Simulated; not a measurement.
Crystal: CoP.

```xyz
2
Lattice="2.7391 0.0000 0.0000 0.0000 2.7391 0.0000 0.0000 0.0000 2.9604" Properties=species:S:1:pos:R:3 pbc="T T T"
Co    0.0000    0.0000    0.0000
P     1.3696    1.3696    1.4802
```

The cell was built by a generator and needn't be a form met in nature.

```yaml
Program: an electronic-structure code
Task: relaxation of cell and atoms
Functional: PBEsol0
Potentials_or_basis: built-in PAW
Cutoff: "420 eV (not typed: the program's choice for these potentials)"
k_mesh: 5 × 5 × 5
Occupations: fermi-dirac, width 0.05 eV
Spin: collinear spin, ferromagnetic start
Starting_moments: "[2.0, 0.0] μB"
```

At the start: volume 11.11 Å³/atom.

Task: Where does the relaxation end?

Result: It ends after 8 steps and the volume is 10.28 Å³/atom (-7.5 %); space group P4/mmm (No. 123, to 0.05 Å); moment 0.26 μB per cell.

The path:
```
step  energy change (eV)  largest force (eV/Å)  volume (Å³)
   1              0.0000                0.0000        22.21
   2             -0.0813                0.0000        21.19
   3             -0.0975                0.0000        20.44
   4             -0.0978                0.0000        20.55
   5             -0.0978                0.0000        20.55
   6             -0.0947                0.0000        20.55
   7             -0.0947                0.0000        20.55
   8             -0.0947                0.0000        20.55
```

Final structure:
```yaml
crystal:
  lattice:
    - [2.66961, 0.00000, 0.00000]
    - [0.00000, 2.66961, 0.00000]
    - [0.00000, 0.00000, 2.88408]
  atoms:
    - { symbol: Co, position: [0.00000, 0.00000, 0.00000] }
    - { symbol: P, position: [0.50000, 0.50000, 0.50000] }
```

Caveat: the k mesh is coarse (spacing up to 0.46 Å⁻¹), so the values aren't converged, least of all with exact exchange; the magnetic or orbital state may not be the lowest; the plane-wave basis is chosen anew once the cell has moved, so the energies of steps on either side of that aren't comparable; the PAW data sets come from PBE, with cores solved anew for the run's functional, which leaves a small shift of forces and pressure.

Timing: the PBEsol0 cell relaxation behind this (2 atoms in its input) needed 3.6 min of wall time on one NVIDIA H100 GPU, with 2 threads of AMD EPYC 7R13 (Zen 3). The host was shared with other jobs. The program was a development build.
